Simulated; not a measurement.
Computed with an electronic-structure code, DFT PBE, scalar-relativistic, plane waves, PAW. All cells share a 420 eV cutoff and Γ-centred k meshes spaced at most about 0.3 Å⁻¹ (about 0.25 or finer for metals, 2π included). No spin polarisation.

Each guess is relaxed in cell and atoms at zero pressure, on a coarse mesh first where it starts far from rest and then on a converged one. The steps can't lower the symmetry of the start, but it can rise. Energies are static (0 K, no zero-point motion).

Two unrelaxed guesses for Sn3Te2O:

A.

```
Sn Te O
1.0
     3.09231    1.78535    5.09419
    -3.09231    1.78535    5.09419
     0.00000   -3.57070    5.09419
Sn Te O
3 2 1
Direct
  0.00000 0.50000 0.00000
  0.00000 0.00000 0.50000
  0.50000 0.00000 0.00000
  0.37773 0.37773 0.37773
  0.62227 0.62227 0.62227
  0.00000 0.00000 0.00000
```

B.

```
Sn Te O
1.0
     6.74036    0.00000    0.00000
    -3.37018    5.83732    0.00000
     0.00000    0.00000    3.88229
Sn Te O
3 2 1
Direct
  0.50000 0.00000 0.50000
  0.50000 0.50000 0.50000
  0.00000 0.50000 0.50000
  0.33333 0.66667 0.00000
  0.66667 0.33333 0.00000
  0.00000 0.00000 0.00000
```

**Question.** Which guess leads to the lower structure, and by how much?

**Answer.** A ends lower, by 0.67 eV/atom. A: R-3m at 28.1 Å³/atom → R-3m at 25.5 Å³/atom; B: P6/mmm at 25.5 Å³/atom → P6/mmm at 32.3 Å³/atom. The shortest distance is 2.75 Å (Sn–O) in the end of A and 3.13 Å (Sn–Te) in the end of B. The end of A holds Te–Te pairs (shortest 2.97 Å); in the end of B the shortest Te–Te distance is 3.91 Å. End of A. Conventional cell: a = 6.742 Å, c = 11.650 Å. Sn is surrounded by 2 O at 2.75 Å, 2 Te at 3.09 Å, 4 Sn at 3.37 Å and 4 Te at 3.68 Å; Te has 1 Te at 2.97 Å and 3 Sn at 3.09 Å; around O lie 6 Sn at 2.75 Å. End of B. Conventional cell: a = 6.765 Å, c = 4.885 Å. Around Sn lie 4 Te at 3.13 Å, 4 Sn at 3.38 Å and 4 O at 4.17 Å; Te is surrounded by 6 Sn at 3.13 Å, 3 O at 3.91 Å and 3 Te at 3.91 Å; O is surrounded by 6 Te at 3.91 Å and 12 Sn at 4.17 Å (long contacts).

Ends held by symmetry can be saddle points. Spin–orbit coupling, which can matter for Te, is left out.
